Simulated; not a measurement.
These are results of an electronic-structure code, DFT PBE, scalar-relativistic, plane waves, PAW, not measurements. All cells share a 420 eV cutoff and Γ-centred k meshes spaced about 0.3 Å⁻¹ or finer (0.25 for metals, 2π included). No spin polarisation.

All energies are static (0 K, no zero-point motion).

Two relaxed structures of Al₂InN₃:

A.

```yaml
crystal:
  lattice:
    - [-1.62819, 1.62819, 6.93773]
    - [1.62819, -1.62819, 6.93773]
    - [1.62819, 1.62819, -6.93773]
  atoms:
    - { symbol: Al, position: [0.67484, 0.67484, 0.00000] }
    - { symbol: Al, position: [0.32516, 0.32516, 0.00000] }
    - { symbol: In, position: [0.00000, 0.00000, 0.00000] }
    - { symbol: N, position: [0.39857, 0.89857, 0.50000] }
    - { symbol: N, position: [0.10143, 0.60143, 0.50000] }
    - { symbol: N, position: [0.75000, 0.25000, 0.50000] }
```

B.

```yaml
crystal:
  lattice:
    - [4.91703, -2.82774, 0.00000]
    - [4.91703, 2.82774, 0.00000]
    - [0.00000, 0.00000, 5.24984]
  atoms:
    - { symbol: Al, position: [0.16512, 0.49159, 0.00043] }
    - { symbol: Al, position: [0.50841, 0.83488, 0.00043] }
    - { symbol: Al, position: [0.83488, 0.50841, 0.50043] }
    - { symbol: Al, position: [0.49159, 0.16512, 0.50043] }
    - { symbol: In, position: [0.82207, 0.17793, 0.99572] }
    - { symbol: In, position: [0.17793, 0.82207, 0.49572] }
    - { symbol: N, position: [0.83363, 0.53665, 0.86438] }
    - { symbol: N, position: [0.46335, 0.16637, 0.86438] }
    - { symbol: N, position: [0.20165, 0.79835, 0.91466] }
    - { symbol: N, position: [0.79835, 0.20165, 0.41466] }
    - { symbol: N, position: [0.16637, 0.46335, 0.36438] }
    - { symbol: N, position: [0.53665, 0.83363, 0.36438] }
```

Task: Which form is favoured at zero pressure, and by what margin per atom?

Result: B is lower, by 64 meV/atom. A has Al and In ordered on zinc blende sites, space group I-4m2 (No. 119), 12.3 Å³/atom and a gap of 1.64 eV on its mesh; B has Al and In ordered on wurtzite sites, space group Cmc2_1 (No. 36), 12.2 Å³/atom and a gap of 2.16 eV. In A, Al is surrounded by 4 N at 1.92–1.93 Å; In is surrounded by 4 N at 2.15 Å; around N on a site of symmetry 2mm lie 2 Al at 1.92 Å and 2 In at 2.15 Å; 1 more site not described. In B, Al is surrounded by 4 N at 1.90–1.92 Å; around In lie 4 N at 2.18–2.20 Å; around N on a site of symmetry 1 lie 3 Al at 1.90–1.92 Å and 1 In at 2.18 Å; 1 more site not described. Both come from trial cells of a structure search.

Kohn–Sham gaps at this level usually fall short of measured ones. With atoms moved at random, B came back. A had no clear such test and can be a saddle point.

Cost: of two of the runs behind this (PBE cell relaxation; inputs of 6 to 12 atoms), the shorter took 2.3 min of wall time and the longer 2.9 min, on one thread of Intel Xeon at 2.5 GHz (Skylake/Cascade Lake). Launch command: `dft run input.yaml --threads 1 --pin off --max-ram 2560MiB --backend cpu --events-out ev --progress --plain --runs-dir out`. The hosts were shared, so the times are rough. The program was a development build.
